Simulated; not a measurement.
A relaxed cell of TiV2O6 is given with its symmetry left out. The cell was found from a structure generator's guess, not taken from experiment.

Method: DFT PBE, scalar-relativistic, plane waves, PAW. Cutoff 420 eV, Γ-centred mesh, Gaussian smearing, collinear spin.

```
Ti V O
1.0
     7.05989   -1.44343    0.00000
     7.05989    1.44343    0.00000
    -0.31163    0.00000    4.77202
Ti V O
1 2 6
Direct
  0.00000 0.00000 0.50000
  0.34218 0.34218 0.95879
  0.65782 0.65782 0.04121
  0.43349 0.43349 0.68007
  0.77075 0.77075 0.79588
  0.09803 0.09803 0.82308
  0.90197 0.90197 0.17692
  0.22925 0.22925 0.20412
  0.56651 0.56651 0.31993
```

**Question.** Find its symmetry and describe it.

**Answer.** C2/m (No. 12). Conventional cell: a = 14.120 Å, b = 2.887 Å, c = 4.782 Å, β = 93.7°. Ti has 6 O at 1.95–2.01 Å and 2 Ti at 2.89 Å; V has 6 O at 1.90–2.04 Å; O on its first site has 1 V at 1.91 Å and 2 Ti at 1.95 Å; O on its second site has 2 V at 1.90 Å and 1 V at 2.04 Å; 1 more site not described.

**Question.** Is it a metal?

**Answer.** Yes, bands cross the Fermi level on the 14×14×8 mesh.

**Question.** Which magnetic moments does it keep?

**Answer.** 0.00 μB per atom net, the space between the atoms included; by site: V 0.7, -0.7 μB.

The last run used collinear spin, a 14×14×8 mesh (in the run's order of axes) for its 9-atom cell and Gaussian smearing of 0.10 eV. In such compounds of Ti and V a zero gap at this level may well be an artefact, since no Hubbard U is applied. Another magnetic order may lie lower. Symmetry constrained the relaxation, so the result can be a saddle point.

Wall times with 9 atoms in the input, where recorded: PBE single point, 77 s; PBE cell relaxation (2 runs), 10 to 64 min each. They ran on 4 threads of Intel Xeon at 2.5 GHz (Skylake/Cascade Lake). Launch command: `dft run input.yaml --threads 4 --pin off --max-ram 8192MiB --backend cpu --events-out ev --progress --plain --runs-dir out`. The times give a sense of scale, and aren't a controlled comparison. The hosts were shared, and the program was a development build.
